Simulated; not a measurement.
The elements of this relaxed trial crystal are hidden behind letters.

```
lattice vectors (Å)
   0.0000    2.9800    2.9800
   2.9800    0.0000    2.9800
   2.9800    2.9800    0.0000
fractional positions
X 0.7500 0.7500 0.7500
Z 0.5000 0.5000 0.5000
```

Computed with DFT PBE, scalar-relativistic, plane waves, PAW. Cutoff 420 eV, Γ-centred 10×10×10 mesh (2-atom cell), Gaussian smearing of 0.02 eV, no spin polarisation.

* Space group: F-43m (No. 216)
* Conventional cell: a = 5.960 Å
* Volume per atom: 26.46 Å³
* Density: 4.57 g/cm³
* Energy over the elements: −0.245 eV/atom
* Gap on the 10×10×10 mesh of the 2-atom cell: 0.44 eV

Energies are uncorrected and count from the elements' standard states at the same level.

**Question.** X is a p-block element of period 5 and Z is a p-block element of period 3. Which elements are they?

**Answer.** X = In, Z = P, so the formula is InP, here in the zinc blende type. Density times volume gives a mean mass of 4.57 × 26.46/1.6605 = 72.8 u per atom, and this set has 72.9 u. In is surrounded by 4 P at 2.58 Å; P is surrounded by 4 In at 2.58 Å. Other sets within the hints have nearly the same mass, so mass alone doesn't settle it; this one was computed.

Kohn–Sham gaps at this level usually fall short of measured ones. A structure relaxed within its symmetry needn't be a true minimum.

Wall-clock times with 2 atoms in the input, where recorded: PBE single point, 9.2 s; PBE cell relaxation (2 runs), 14 to 53 s each. They ran on one thread of Intel Xeon at 2.5 GHz (Skylake/Cascade Lake). Each time covers all that its run computed. The hosts were shared with other jobs. The program was a development build.
